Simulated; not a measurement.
The calculation used an electronic-structure code, DFT PBE, scalar-relativistic, plane waves, PAW. All cells share a 420 eV cutoff and Γ-centred k meshes spaced at most about 0.3 Å⁻¹ (about 0.25 or finer for metals, 2π included). No spin polarisation.

These are static total energies at zero pressure.

Compare these two cells of Zr2Cl, each relaxed at this level.

A.

```
CELL_PARAMETERS angstrom
3.28866 0.00000 0.00000
-1.64433 2.84807 0.00000
0.00000 0.00000 13.08834
ATOMIC_POSITIONS crystal
Zr 0.33333 0.66667 0.59496
Zr 0.66667 0.33333 0.09496
Zr 0.33333 0.66667 0.90504
Zr 0.66667 0.33333 0.40504
Cl 0.33333 0.66667 0.25000
Cl 0.66667 0.33333 0.75000
```

B.

```
CELL_PARAMETERS angstrom
3.30557 0.00000 0.00000
-1.65279 2.86271 0.00000
0.00000 0.00000 13.00053
ATOMIC_POSITIONS crystal
Zr 0.33333 0.66667 0.40371
Zr 0.33333 0.66667 0.09629
Zr 0.66667 0.33333 0.90371
Zr 0.66667 0.33333 0.59629
Cl 0.00000 0.00000 0.25000
Cl 0.00000 0.00000 0.75000
```

Question: Which is lower in energy, and by how much?

Answer: A is lower, by 56 meV/atom. A has the anti-2H molybdenite type, space group P6_3/mmc (No. 194), 20.4 Å³/atom and no gap on its mesh; B has space group P6_3/mmc (No. 194), 20.5 Å³/atom and no gap. In A, around Zr lie 3 Cl at 2.78 Å and 9 Zr at 3.13–3.29 Å; around Cl lie 6 Zr at 2.78 Å and 6 Cl at 3.29 Å. In B, Zr has 3 Cl at 2.76 Å and 9 Zr at 3.15–3.31 Å; Cl is surrounded by 6 Zr at 2.76 Å and 6 Cl at 3.31 Å. Both come from invented guesses. The lowest form computed isn't among them: it has space group R-3m (No. 166), 24.5 Å³/atom and lies 202 meV/atom below the best shown.

Cells relaxed within their symmetry can be saddle points. Some candidate types were left out of the draw beforehand, so a known form may be missing.
